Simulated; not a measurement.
NaYbS₂ in the NaFeO2-type structure

Level of theory: DFT, PBE+U (U_eff = 6 eV on Yb 4f), scalar-relativistic, collinear spin; plane waves to 420 eV with PAW datasets, 6×6×6 k-mesh, Gaussian smearing of 0.05 eV. The datasets are the program's generated set soft_2.

```xyz
4
Lattice="1.9742 1.1398 6.6070 -1.9742 1.1398 6.6070 0.0000 -2.2796 6.6070" Properties=species:S:1:pos:R:3 pbc="T T T"
Na    0.0000    0.0000    9.9105
Yb    0.0000    0.0000    0.0000
S     0.0000    0.0000    5.1361
S     0.0000    0.0000   14.6848
```

The start was a prototype's sites filled with these elements; the Crystallography Open Database holds the compound in this structure.

Starting moments: Yb 1.0 μB on each such atom, all parallel.

The open shells were started in several ways at this geometry:
- carried from the relaxation
- from atoms, symmetry kept, no search for lower states
- from atoms, default search
- from atoms, wider search

(1) Do they end in different states?

Answer:

(1) No. All 4 end within 0.5 meV/atom, with a gap of 0.11 eV (close to the smearing width), spin moments Yb 0.89 μB and occupations Yb2 up: 1.00 1.00 1.00 1.00 1.00 1.00 1.00; Yb2 down: 0.13 1.00 1.00 1.00 1.00 1.00 1.00.

With a Hubbard U or exact exchange the result depends on the state in which the open shell ends, and a lower one can't be excluded. Spin–orbit coupling, which matters for such heavy elements, is left out. Site moments are of spin, integrated over atomic spheres. A gap on the mesh alone may be smaller, or close, between its points. The k-mesh is coarse, so small energy differences aren't converged.

Timing: 5 of the runs behind this (inputs of 4 atoms) took 6.2 to 93 s of wall time each (median 40 s), on 2 threads of Arm Neoverse V2. Launch command: `dft run input.yaml --threads 2 --pin off --max-ram 2662MiB --backend cpu --events-out ev --progress --plain --runs-dir out`. The hosts were shared, so the times are rough. The program was a development build.
